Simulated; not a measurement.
Crystal: EuO, rock salt type, 2 atoms in the cell.

These are results of r²SCAN, all-electron LAPW, point nucleus in a development build, not measurements.

k-mesh 12×12×12 Γ-centred; Fermi–Dirac smearing of 0.1 eV; no spin polarisation; no spin–orbit coupling.

Problem. What equilibrium volume, lattice constant and bulk modulus does this give?

Solution. V₀ = 14.683 Å³/atom (a₀ = 4.897 Å), B₀ = 132 GPa, B₀′ = 4.53. The points behind the fit:

| V (Å³/atom) | a (Å) | E − E(min) (meV/atom) | P (GPa) |
| --- | --- | --- | --- |
| 13.111 | 4.7160 | 85.17 | 19.39 |
| 13.539 | 4.7668 | 42.29 | 12.92 |
| 13.966 | 4.8164 | 15.34 | 7.43 |
| 14.394 | 4.8651 | 1.92 | 2.76 |
| 14.821 | 4.9128 | 0.00 | -1.21 |

The open f shell is treated without spin here, so this is a model state and not the ground state. With an open f shell the self-consistent state may not be the lowest one.
